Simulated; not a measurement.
## CaO: reading a single point

```
Ca O
1.0
     0.00000    4.77410    4.77410
     4.77410    0.00000    4.77410
     7.16116    7.16116    0.00000
Ca O
12 12
Direct
  0.00000 0.00000 0.00000
  0.00000 0.00000 0.33333
  0.01384 0.01384 0.65744
  0.01384 0.48616 0.00923
  0.00000 0.50000 0.33333
  0.01384 0.48616 0.65744
  0.48616 0.01384 0.00923
  0.50000 0.00000 0.33333
  0.48616 0.01384 0.65744
  0.48616 0.48616 0.00923
  0.50000 0.50000 0.33333
  0.50000 0.50000 0.66667
  0.25000 0.25000 0.16667
  0.25000 0.25000 0.50000
  0.25000 0.25000 0.83333
  0.25000 0.75000 0.16667
  0.25000 0.75000 0.50000
  0.25000 0.75000 0.83333
  0.75000 0.25000 0.16667
  0.75000 0.25000 0.50000
  0.75000 0.25000 0.83333
  0.75000 0.75000 0.16667
  0.75000 0.75000 0.50000
  0.75000 0.75000 0.83333
```

Level: PBE, with U_eff = 6.35 eV on O p (all-electron-ortho-atomic projectors), collinear spin; 420 eV; 3×3×2 (shifted by 0.5, 0.5, 0 steps) mesh; fermi-dirac occupations (width 0.0815 eV); the program, fixed geometry. The cell carries a charge of +1 e on a uniform background.

Magnetic state (reached from a saved solution, and it need not be the lowest): O24 up.

**Question.** Which orbitals make up the band edges?

**Answer.** Within 0.7 eV of the edges, the states project mainly on O p (95 %) below the gap and on O p (87 %) above it.

**Question.** Which atom feels the largest force, and which way?

**Answer.** The largest is on Ca3 (and as large on other atoms): 0.76 eV/Å, components (-0.04, -0.04, -0.75). It makes 176° with the line to a nearest neighbour, O14 at 2.25 Å, pointing away from it.

**Question.** Metal or insulator? Give the gap.

**Answer.** The gap on the k mesh is 2.96 eV; the mesh may miss the band edges, so the true gap of this level can be smaller.

**Question.** Give the spin moments.

**Answer.** O24 +0.95 μB of spin moment in Bader basins; net size 1.00 μB a cell.

**Question.** Give the Bader charges.

**Answer.** Bader charges in e: Ca +1.56, O -1.54 to -0.85. In the mean Ca gives up most and O takes most.

Origin: a cell with a point defect, so it need not be a known compound. Caveats: an odd or shifted mesh can miss the band edges, so this level's true gap may be smaller; charged cell with a uniform background.

Time and hardware: the run behind this (24 atoms in its input) took 3.7 min on 4 threads (processor not recorded). The program was a development build.
